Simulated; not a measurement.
**ZnCdSe2 (P3m1) at 3 levels of theory**

One geometry, relaxed with PBE; plane waves with PAW potentials, scalar-relativistic. No spin polarisation. Gaps are the least over mesh and band path; pressure is positive in compression.

```
CELL_PARAMETERS angstrom
4.20450 0.00000 0.00000
-2.10225 3.64121 0.00000
0.00000 0.00000 6.94558
ATOMIC_POSITIONS crystal
Zn 0.00000 0.00000 0.00049
Cd 0.66667 0.33333 0.49448
Se 0.66667 0.33333 0.10960
Se 0.00000 0.00000 0.64344
```

```tsv
level	cutoff (eV)	k mesh	gap (eV)	pressure (GPa)
PBE	420	6×6×4	0.63	0.0
```

What comes out on the same cell with r2SCAN, PBEsol?

```tsv
level	cutoff (eV)	k mesh	gap (eV)	pressure (GPa)
r2SCAN	500	6×6×4	1.15	-1.7
PBEsol	420	6×6×4	0.52	-2.8
```

Another cell of ZnCdSe2 relaxed alike, in P-4m2, lies 15 meV/atom lower, so this cell isn't the stable form at this level.

The cell was found from a structure generator's guess, not taken from experiment.

Cost: 5 of the runs behind this (inputs of 4 atoms) took 56 s to 2.1 min of wall time each (median 89 s), on one thread of Intel Xeon at 2.7 GHz. The hosts were shared, so the times are rough. The program was a development build.
